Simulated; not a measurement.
The elements of this relaxed trial crystal are hidden behind letters.

```
lattice vectors (Å)
   3.3343   -4.5006    0.0000
   3.3343    4.5006    0.0000
   0.0000    0.0000    3.3810
fractional positions
X 0.5000 0.5000 0.0293
X 0.5000 0.0000 0.4821
X 0.0000 0.5000 0.4821
Z 0.0000 0.0000 0.8674
Q 0.7803 0.2197 0.0070
Q 0.7326 0.7326 0.5626
Q 0.2674 0.2674 0.5626
Q 0.2197 0.7803 0.0070
```

The calculation used DFT PBE, scalar-relativistic, plane waves, PAW. Plane waves to 420 eV, an 8×8×10 mesh through Γ for the 8-atom cell and 0.01 eV Gaussian smearing; no spin polarisation.

| Property | Result |
| --- | --- |
| Space group | Cmm2 (No. 35) |
| Conventional cell | a = 6.669 Å, b = 9.001 Å, c = 3.381 Å |
| Volume per atom | 12.68 Å³ |
| Density | 7.69 g/cm³ |
| Energy over the elements | +0.288 eV/atom |
| Gap on the 8×8×10 mesh of the 8-atom cell | 0.09 eV |

Energies are uncorrected and count from the elements' standard states at the same level.

Question: X is a p-block element of period 5, Z is a p-block element of period 4 and Q is a p-block element of period 2. Which elements are they?

Answer: X = In, Z = Ga, Q = N, so the formula is In3GaN4. Density times volume gives a mean mass of 7.69 × 12.68/1.6605 = 58.7 u per atom, and this set has 58.8 u. In on a site of symmetry mm2 is surrounded by 2 N at 2.21 Å, 2 N at 2.38 Å and 2 N at 2.52 Å; Ga is surrounded by 4 N at 2.03–2.06 Å; around N on its first site lie 1 Ga at 2.03 Å and 5 In at 2.33–2.52 Å; 2 more sites not described. Other sets within the hints have nearly the same mass, so mass alone doesn't settle it; this one was computed.

Kohn–Sham gaps at this level usually fall short of measured ones. This cell was reached by moving the atoms of another relaxed cell at random and relaxing again, last within the group found; it had no such test of its own. Another cell of In3GaN4 relaxed alike, in P-4m2, lies 266 meV/atom lower, so this cell isn't the stable form at this level.

Wall time of the runs with 8 atoms in the input, where recorded: PBE single point, 5.3 s; PBE cell relaxation (2 runs), 89 s to 1.9 min each. They ran on one thread of Intel Xeon 6975P-C (Granite Rapids). Launch command: `dft run input.yaml --threads 1 --pin off --max-ram 2560MiB --backend cpu --events-out ev --progress --plain --runs-dir out`. This isn't a like-for-like benchmark. The hosts were shared, and the program was a development build.
